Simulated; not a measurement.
input.yaml

```yaml
crystal:
  lattice:
    - [2.8011586859, 0.0, 0.0]
    - [-1.4005793429, 2.425874582, 0.0]
    - [0.0, 0.0, 9.4029662688]
  atoms:
    - { symbol: Pt, position: [1.0, 1.0, 0.0] }
    - { symbol: Pt, position: [1.0, 1.0, 0.5] }
    - { symbol: Pt, position: [0.3333333333, 0.6666666667, 0.25] }
    - { symbol: Pt, position: [0.6666666667, 0.3333333333, 0.75] }
hamiltonian:
  xc: r2scan
  pseudopotentials:
    kind: paw
    paw:
      Pt: "pseudopotentials/Pt.paw"
basis:
  ecutwfc: 500
  fft_grid_basis: typed
kpoints:
  mp_grid: { grid: [15, 15, 4], shift: [0, 0, 0] }
magnetization:
  spin_polarized: false
scf:
  occupations: { method: fermi_dirac, width: 0.1 }
  lower_state_search: "off"
output:
  stress: true
  write_density: true
  write_potential: true
  elf: true
  volumetric_format: npy
```

Terminal output

```
Engine: dft, x86_64-unknown-linux-gnu
Pseudopotentials: kind: paw
Pseudopotential: Pt, paw, valence charge 18, recommended cutoff 500 eV (meta_gga) 
Functional definition: r2SCAN
  parameter k0 = 0.174
  parameter k1 = 0.065
  parameter a1 = 4.9479
  exchange = r2scan_x(k0 = k0, k1 = k1, a1 = a1)
  correlation = r2scan_c
Crystal: 4 atoms, lattice volume = 63.896 Å³
Basis set: ecut = 500 eV, 1583 PW (Γ), exchange–correlation on 96×96×288 points (64 copies of the dense FFT grid, shifted against one another)
Bands: 44, of which v1, the nominal top of the filled ones, is band 36 counted from 1 (35 counted from 0)
Symmetry: 24 space group operations
Space group: P63/mmc (ITA 194), of the structure as read, at distance tolerance 4.0e-5 Å
k-points: 81 of 900
Non-local potential: Pt, projectors of the file, l = 0: 3, l = 1: 2, l = 2: 2, l = 3: 1
PAW form: soft (Blöchl's): semilocal exchange-correlation on the pseudo side does not see the compensation charge
PAW frozen core: Pt, regenerated for the run's functional (the file was generated under x = pbe(κ = 0.804, μ = 0.2195149727645171), c = pbe(β = 0.06672455060314922))
PAW one-centre angular grid: Pt, 590 points (default); XC on 160 Gauss nodes
Initial density: superposition of atomic densities (neutral atoms: chi_scale 0, normalization atom), corrected by the library's trained network
Initial wavefunctions: pseudopotential atomic-orbital guess
Functional: x = r2scan, c = r2scan; τ floored in thin density (d = 2e-4 eV/Å³)
SCF iter   1: F=-50147.002630 eV  HF=-50147.039074 eV  |F-HF|=3.64e-2  |Δ(HF+E_count)|=         —  Δρ=1.45e-2  dr2=1.05e-1  dr2_τ=3.56e-2  ethr=1.77e-3  ⟨swp⟩=6.1  Hψ=13211  notcnv=0  defer=14
SCF iter   2: F=-50147.046052 eV  HF=-50147.049289 eV  |F-HF|=3.24e-3  |Δ(HF+E_count)|=   1.02e-2  Δρ=6.67e-3  dr2=1.75e-2  dr2_τ=3.31e-3  ethr=1.45e-4  ⟨swp⟩=2.1  Hψ=6047  notcnv=0  defer=54
SCF iter   3: F=-50147.046739 eV  HF=-50147.051165 eV  |F-HF|=4.43e-3  |Δ(HF+E_count)|=   1.88e-3  Δρ=2.83e-3  dr2=6.77e-3  dr2_τ=9.80e-4  ethr=2.44e-5  ⟨swp⟩=2.0  Hψ=5177  notcnv=0  defer=54
SCF iter   4: F=-50147.050962 eV  HF=-50147.051230 eV  |F-HF|=2.68e-4  |Δ(HF+E_count)|=   6.49e-5  Δρ=1.27e-3  dr2=1.01e-3  dr2_τ=1.29e-4  ethr=9.40e-6  ⟨swp⟩=1.0  Hψ=3793  notcnv=0  defer=54
SCF iter   5: F=-50147.051494 eV  HF=-50147.051437 eV  |F-HF|=5.68e-5  |Δ(HF+E_count)|=   2.08e-4  Δρ=3.44e-4  dr2=5.19e-5  dr2_τ=4.09e-6  ethr=1.40e-6  ⟨swp⟩=2.1  Hψ=5395  notcnv=0  defer=54
SCF iter   6: F=-50147.051510 eV  HF=-50147.051505 eV  |F-HF|=5.45e-6  |Δ(HF+E_count)|=   6.76e-5  Δρ=9.45e-5  dr2=5.71e-6  dr2_τ=2.63e-7  ethr=7.21e-8  ⟨swp⟩=2.3  Hψ=5443  notcnv=0  defer=54
SCF iter   7: F=-50147.051512 eV  HF=-50147.051512 eV  |F-HF|=1.69e-7  |Δ(HF+E_count)|=   7.27e-6  Δρ=1.49e-5  dr2=7.45e-8  dr2_τ=2.43e-8  ethr=1.39e-10  ⟨swp⟩=10.1  Hψ=25164  notcnv=0
SCF 1 converged in 7 iterations: F = -50147.051512 eV  dr2 = 7.45e-8
SCF converged after 7 iterations
Free energy (F): -50147.051512 eV
Harris-Foulkes:  -50147.051512 eV  (|F-HF|=1.69e-7)
Internal energy: -50146.829561 eV  (E = F + TS)
E sigma→0 (E₀):  -50146.940537 eV
Entropy (-TS):   -0.221951 eV (-55.488 meV/atom)
Fermi energy:    21.412984 eV
--- Per-component energies (eV) ---
  E_band       = -692.124586
  E_kinetic    = 2545.996339
  E_local      = -6170.754046  (includes V_loc(G=0)·N_el)
  E_nonlocal   = 808.744553
  E_hartree    = 2287.270441
  E_xc         = -998.123774
  E_vxc        = -1346.705732  (∫ρ·V_xc dr)
  E_paw        = -37919.215329  (= ΣΔE_a)
  E_vpaw       = -1190.072570  (= ΣTr[D̂ρ^β])
  E_aug_tail   = 0.000626  (compensation charges beyond the density's cutoff)
  E_vtau       = 86.119861  (kinetic-family band-sum trace: ∫τ·v_τ [+ j·A + Jᵃ·Aᵃ] dr)
  E_ewald      = -10699.822394
  E_core_change = -0.925978  (= ΣΔE_core)
  E_smearing   = -0.221951  (= −TS)
  E_closure    = -0.000000  (closes the sum)
  Σ components = -50147.051512   (vs F -50147.051512, Δ=0.00e0)
--- Stress (GPa, compression-positive) ---
       -9.707371       0.000000       0.000000
        0.000000      -9.707371       0.000000
        0.000000       0.000000      -8.848681
  P = ⅓ Tr σ = -9.4211 GPa (-94.211 kbar)
--- Band table (eV; the first three rows and the last of 81) ---
  k-point 0: bands = ["-78.9300", "-78.9250", "-78.8995", "-78.8945", "-32.6892", "-32.5228", "-32.4784", "-32.4017", "-32.4017", "-32.3821", "-32.3821", "-32.3682", "-32.3682", "-32.3485", "-32.3485", "-32.3081", "11.5772", "13.4854", "13.4876", "14.3462", "17.4714", "17.5195", "17.6282", "17.7906", "17.7906", "17.8551", "17.8551", "18.1341", "18.1341", "18.2379", "18.2379", "19.5039", "19.5039", "20.1008", "20.1008", "20.5026", "20.5026", "21.1488", "21.2519", "21.2519", "26.7231", "34.4312", "34.6776", "36.8179"]
  k-point 1: bands = ["-78.9293", "-78.9258", "-78.8987", "-78.8951", "-32.6752", "-32.5761", "-32.4246", "-32.3998", "-32.3998", "-32.3872", "-32.3872", "-32.3631", "-32.3631", "-32.3504", "-32.3504", "-32.3227", "11.7245", "12.7844", "14.0232", "14.3379", "17.3783", "17.5800", "17.8238", "17.8238", "17.8868", "17.8868", "18.0560", "18.0915", "18.0915", "18.1836", "18.1836", "19.5837", "19.5837", "19.9769", "19.9769", "20.4403", "20.6631", "20.6631", "21.1654", "21.1654", "27.6863", "32.2011", "36.1407", "36.9937"]
  k-point 2: bands = ["-78.9277", "-78.9277", "-78.8968", "-78.8968", "-32.6353", "-32.6353", "-32.3945", "-32.3945", "-32.3945", "-32.3945", "-32.3640", "-32.3640", "-32.3557", "-32.3557", "-32.3557", "-32.3557", "12.1484", "12.1484", "14.2718", "14.2718", "17.4654", "17.4654", "17.8963", "17.8963", "17.8963", "17.8963", "18.0812", "18.0812", "18.0812", "18.0812", "19.1377", "19.1377", "19.7697", "19.7697", "19.7697", "19.7697", "20.9391", "20.9391", "20.9391", "20.9391", "29.7709", "29.7709", "36.9209", "36.9209"]
  k-point 80: bands = ["-78.9005", "-78.9005", "-78.8750", "-78.8750", "-32.6690", "-32.6690", "-32.6503", "-32.6503", "-32.6122", "-32.6122", "-32.6006", "-32.6006", "-32.4400", "-32.4400", "-32.4039", "-32.4039", "15.9301", "15.9301", "16.2960", "16.2960", "16.6977", "16.6977", "16.9924", "16.9924", "17.7041", "17.7041", "17.7050", "17.7050", "18.9834", "18.9834", "19.6532", "19.6532", "20.9889", "20.9889", "21.2095", "21.2095", "26.3503", "26.3503", "26.7605", "26.7605", "27.6316", "27.6316", "30.9460", "30.9460"]
```

Command:

```sh
dft run input.yaml --threads 1 --pin off --max-ram 3584MiB --backend cpu --events-out ev --progress --plain --runs-dir out
```

On 1 thread of Intel(R) Xeon(R) Platinum 8259CL CPU @ 2.50GHz (Skylake/Cascade Lake) (shared host) this took about 32 s of wall time and 32 s of CPU time.
